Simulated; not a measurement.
## Energy ranking of Sn2TeAs4 structures

Computed with DFT PBE, scalar-relativistic, plane waves, PAW. All cells share a 420 eV cutoff and Γ-centred k meshes spaced at most about 0.3 Å⁻¹ (about 0.25 or finer for metals, 2π included). No spin polarisation.

Energies over the elements count from the elements' standard structures at the same level, with no fitted energy shifts. The references include grey tin.

All energies are static (0 K, no zero-point motion). The comparison covers the computed candidates alone. For metals, differences of a few meV/atom aren't resolved. Weakly bound directions are ill-defined at this level, which has no dispersion term (Fmm2, R-3m at 25.8 Å³/atom), and this can change margins and order among such cells. Spin–orbit coupling, which can matter for Te, is left out. Kohn–Sham gaps at this level usually fall short of measured ones. The missing spin–orbit coupling can work the other way here. The zero gap of P-42m, I-4 may come from the functional, which often closes small gaps. The reference forms of As and Te are held partly by dispersion forces, which this level lacks.

Invented guesses were relaxed alike, and ends that match in structure were merged. ΔE counts from the first row. Coordination counts As atoms around Sn and Te (those within 1.25 times the shortest such distance or 1.15 times the sum of covalent radii, 1.27 where that leaves under three; a plus sign parts nearer from farther groups; the shortest distance is added where it exceeds 1.18 times the sum of covalent radii). The ends were matched against large subsets of the Crystallography Open Database and the Materials Project, so a missing match doesn't prove that a structure is unreported.

| # | reached from | type and space group | atoms | Å³/atom | coordination | ΔE (meV/atom) | gap on mesh (eV) | in databases |
| --- | --- | --- | --- | --- | --- | --- | --- | --- |
| 1 | a relaxed cell, shaken at random and relaxed again | Fmm2 (No. 42) | 7 | 34.8 | Sn 4, Te 2 | 0 | 0.12 | no match |
| 2 | a cell proposed by chemical analogy | R-3m (No. 166) | 7 | 25.8 | Sn 3 from 3.3 Å, Te 6+2 from 5.1 Å | 11 | 0.00 | no match |
| 3 | CdIn2Se4 type (I-42m) | I-42m (No. 121) | 7 | 27.8 | Sn 4, Te 4 | 21 | 0.00 | no match |
| 4 | a cell proposed by chemical analogy | R-3m (No. 166) | 7 | 24.4 | Sn 6, Te 6 | 36 | 0.00 | no match |
| 5 | a cell proposed by chemical analogy | P-42m (No. 111) | 7 | 28.7 | Sn 4, Te 4 | 73 | 0.00 | no match |
| 6 | BaNi2P4 type (Immm), changed on relaxing | I4/mmm (No. 139) | 7 | 30.1 | Sn 4, Te 8 from 3.8 Å | 107 | 0.00 | no match |
| 7 | a cell proposed by chemical analogy | I-4 (No. 82) | 7 | 27.9 | Sn 4, Te 4 | 116 | 0.00 | no match |

The lowest: Space group Fmm2 (No. 42), orthorhombic, a = 7.855 Å, b = 7.936 Å, c = 15.621 Å. Around Sn lie 4 As at 2.67–2.70 Å; Te has 2 As at 2.66 Å; As on its first site is surrounded by 1 As at 2.48 Å and 2 Sn at 2.70 Å; around As on its second site lie 1 Te at 2.66 Å, 2 Sn at 2.67 Å and 1 As at 3.08 Å. Its energy over the elements is +0.038 eV/atom. A positive value: parting into the elements would lower its energy. An observed structure of this formula, if there is one, may be missing.

Space group Fmm2 (No. 42). a = 7.855 Å, b = 7.936 Å, c = 15.621 Å, α = 90.00°, β = 90.00°, γ = 90.00°
```tsv
atom	site	symmetry	x	y	z
Sn	8b	..2	0.2500	0.2500	0.7560
Te	4a	mm2	0.5000	0.0000	0.9428
As	8c	m..	0.0000	0.6563	0.6473
As	8d	.m.	0.8036	0.0000	0.8668
```

The second: Space group R-3m (No. 166), trigonal, a = 3.855 Å, c = 42.081 Å. Around Sn lie 3 Te at 3.09 Å and 3 As at 3.32 Å; around Te lie 6 Sn at 3.09 Å and 6 Te at 3.85 Å; As on its first site has 3 As at 2.59 Å and 3 Sn at 3.32 Å; As on its second site is surrounded by 3 As at 2.59 Å and 3 As at 3.09 Å. The shortest distance is 2.48 Å (As–As) in the first and 2.59 Å (As–As) in the second. The first holds As–As pairs (shortest 2.48 Å); the second holds As–As nets (shortest 2.59 Å). Cells relaxed within their symmetry can be saddle points. Some candidate types were left out of the draw beforehand, so a known form may be missing.
